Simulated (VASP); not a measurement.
Crystal: ZrS2.

```
Zr S
1.0
     1.86972    1.07948    6.02156
    -1.86972    1.07948    6.02156
     0.00000   -2.15896    6.02156
Zr S
1 2
Direct
  0.99989 0.99989 0.99989
  0.41771 0.41771 0.41771
  0.24907 0.24907 0.24907
```

The cell was built by a generator and needn't be a form met in nature.

The cell isn't the ideal one: epitaxial_xy strain +4.9%.

Base run:

```yaml
Program: VASP 6.6.1
Functional: PBE
Potentials_or_basis: VASP PAW PBE potentials, release 64 (Zr_sv, S)
Cutoff: 520 eV
k_mesh: 8 × 8 × 8
Occupations: fermi-dirac, width 0.02 eV
Spin: no spin polarisation
```

Its results: band gap on the k mesh none (metal or under the smearing width); pressure -4.2 GPa; largest force 0.008 eV/Å.

**Question.** The run is repeated on the same cell with these changes: functional from PBE to r2SCAN; further incar settings from ALGO = Fast; EDIFF = 1e-06; NBANDS = 19 to ALGO = Normal; EDIFF = 1e-06; NBANDS = 19. What comes out?

**Answer.** Band gap on the k mesh 0.18 eV, indirect (least direct gap 1.12 eV); pressure -4.9 GPa; largest force 0.051 eV/Å.

Caveats: the PAW data sets were made with another functional, which shifts forces and pressure a little (some runs).

A k mesh can miss the band edges.

Wall times with 3 atoms in the input: PBE single point, 3.3 min; r2SCAN single point, 8.6 min. They ran on one MPI rank of AMD EPYC 9R45 (Zen 5). Launch command: `mpirun -np 1 vasp_std > vasp.out`. This isn't a like-for-like benchmark. The hosts were shared with other jobs.
